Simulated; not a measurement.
ThN in the WC-type structure

The computed numbers are results of r²SCAN, scalar-relativistic (no spin polarisation) in a plane-wave PAW code at 500 eV, Γ-centred 12×12×10 mesh, 0.05 eV Gaussian smearing; PAW files: the program's generated set soft_2.

Space group P-6m2 (No. 187). a = 3.492 Å, b = 3.492 Å, c = 3.269 Å, α = 90.00°, β = 90.00°, γ = 120.00°
| atom | site | symmetry | x | y | z |
| --- | --- | --- | --- | --- | --- |
| Th | 1a | -6m2 | 0.0000 | 0.0000 | 0.0000 |
| N | 1f | -6m2 | 0.6667 | 0.3333 | 0.5000 |

This is a trial structure; measured cells of the compound in the Crystallography Open Database are in space group Fm-3m (rock salt).

Q: Which orbitals carry the states at the Fermi level, and how many states are there?

A: Within 0.1 eV of it: Th 6d 60 %, Th 5f 22 % (shares among the projected shells). The density of states at the Fermi level is about 0.97 states/eV per cell, averaged over 0.3 eV.

Density of states (tetrahedra, averaged over 0.5 eV; states/eV per cell of 2 atoms; energy in eV from the Fermi level; projections on Löwdin-orthogonalised atomic orbitals, summed over sites):

```
    E  total  Th 5f  N 2p  Th 6d  Th 7s  Th 6p
-6.10   0.03   0.00  0.01   0.01   0.00   0.00
-5.60   0.25   0.01  0.13   0.10   0.01   0.00
-5.10   1.51   0.05  0.79   0.50   0.09   0.04
-4.60   2.09   0.09  1.17   0.55   0.16   0.05
-4.10   1.54   0.09  0.94   0.40   0.04   0.05
-3.60   2.41   0.19  1.59   0.51   0.02   0.08
-3.10   2.56   0.26  1.75   0.37   0.03   0.11
-2.60   1.28   0.12  0.93   0.12   0.02   0.07
-2.10   0.28   0.02  0.21   0.03   0.00   0.02
-1.60   0.16   0.01  0.06   0.08   0.00   0.01
-1.10   0.38   0.03  0.02   0.30   0.01   0.01
-0.60   0.68   0.10  0.04   0.49   0.02   0.02
-0.10   1.11   0.25  0.07   0.65   0.07   0.04
 0.40   1.02   0.33  0.09   0.48   0.05   0.03
 0.90   1.38   0.65  0.12   0.50   0.05   0.03
 1.40   1.47   0.89  0.07   0.41   0.03   0.03
 1.90   4.02   3.11  0.10   0.64   0.04   0.03
 2.40   5.24   4.27  0.16   0.68   0.03   0.03
```

With 17 valence electrons in the calculation's cell and no magnetic order, the bands, two electrons each, can't all be full or empty: band theory demands a metal. (Only strong correlation, outside this picture, could make a Mott insulator of it.) A formal count (Th⁴⁺, N³⁻) leaves 1 electron a formula unit beyond the anions' closed shells. It goes into the bands above the anion p states, which fits the metal found.

No spin–orbit coupling, a notable omission for heavy elements. Spin polarisation wasn't tried.

Cost: the r2SCAN single point behind this (2 atoms in its input) took 17 s of wall time on 2 threads (processor not recorded). The program was a development build.
